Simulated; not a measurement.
ScAlN₂, ordered on the wurtzite lattice (P3m1) with 4 atoms a cell, relaxed with r2SCAN. It is trigonal, P3m1 (No. 156); a = 3.322 Å, c = 5.167 Å in the conventional setting, 12.35 Å³ an atom. Al has 4 N at 1.88–1.98 Å; Sc has 4 N at 2.02–2.16 Å; N has 1 Al at 1.88 Å and 3 Sc at 2.02 Å; N has 3 Al at 1.98 Å and 1 Sc at 2.16 Å.

The axes x, y and z are those of this cell:
```yaml
crystal:
  lattice:
    - [3.32230, 0.00000, 0.00000]
    - [-1.66115, 2.87719, 0.00000]
    - [0.00000, 0.00000, 5.16664]
  atoms:
    - { symbol: Al, position: [0.33333, 0.66667, 0.99899] }
    - { symbol: Sc, position: [0.66667, 0.33333, 0.48570] }
    - { symbol: N, position: [0.33333, 0.66667, 0.36206] }
    - { symbol: N, position: [0.66667, 0.33333, 0.90325] }
```

Unstrained: PBE gives a direct gap of 3.213 eV at H. The r2SCAN gap is direct at H: 3.610 eV. HSE06 gives an indirect gap of 4.473 eV, from H to Γ; the least direct gap is 4.507 eV at H. Meshes: PBE 12×12×6, r2SCAN 12×12×6, HSE06 6×6×4. Strains are changes of length per length. After each strain the atoms were relaxed again with r2SCAN in this cell and within any symmetry left, so distortions that break it or need a larger cell weren't tested; points keep the names that they have in the unstrained zone. All values are calculated for a non-magnetic cell, which may be hypothetical.

(1) Estimate what biaxial -1.8 % in x and y, z held does to the gap.

(2) Apply isotropic +0.36 % on every length. How far does the gap move, against the unstrained cell?

Answers

(1) PBE: the gap goes from 3.213 to 3.139 eV (-0.074 eV). r2SCAN: the gap goes from 3.610 to 3.537 eV (-0.073 eV). HSE06: the gap goes from 4.473 to 4.431 eV (-0.042 eV); it turns from indirect (H → Γ) to direct (H); least and direct gap lie within 0.04 eV, so its kind isn't settled. The r2SCAN energy rises by 10.4 meV an atom.

(2) PBE: the gap goes from 3.213 to 3.200 eV (-0.013 eV); the edges move from H to H → Γ; least and direct gap lie within 0.04 eV, so its kind isn't settled. r2SCAN: the gap goes from 3.610 to 3.599 eV (-0.011 eV). HSE06: the gap goes from 4.473 to 4.410 eV (-0.063 eV). The r2SCAN energy rises by 0.8 meV an atom.

The meshes of the hybrids are coarse, so their gaps aren't converged to the digits shown.

Wall times with 4 atoms in the input: PBE single point (2 runs), 1.5 to 1.6 s each on 4 threads; r2SCAN single point (3 runs), 3 to 11 s each on 2 to 4 threads; PBE band structure, 5.2 s on 2 threads; PBE relaxation, 20 s on 2 threads; HSE06 single point (3 runs), 18 to 53 s each on 2 to 4 threads; r2SCAN relaxation, 24 s on 2 threads. They ran on Arm Neoverse V2 (where recorded). Launch command of the longest: `dft run input.yaml --threads 2 --pin off --max-ram 2211MiB --backend cpu --events-out ev --progress --plain --runs-dir out`. Each time covers all that its run computed. Some hosts were shared, and the program was a development build.
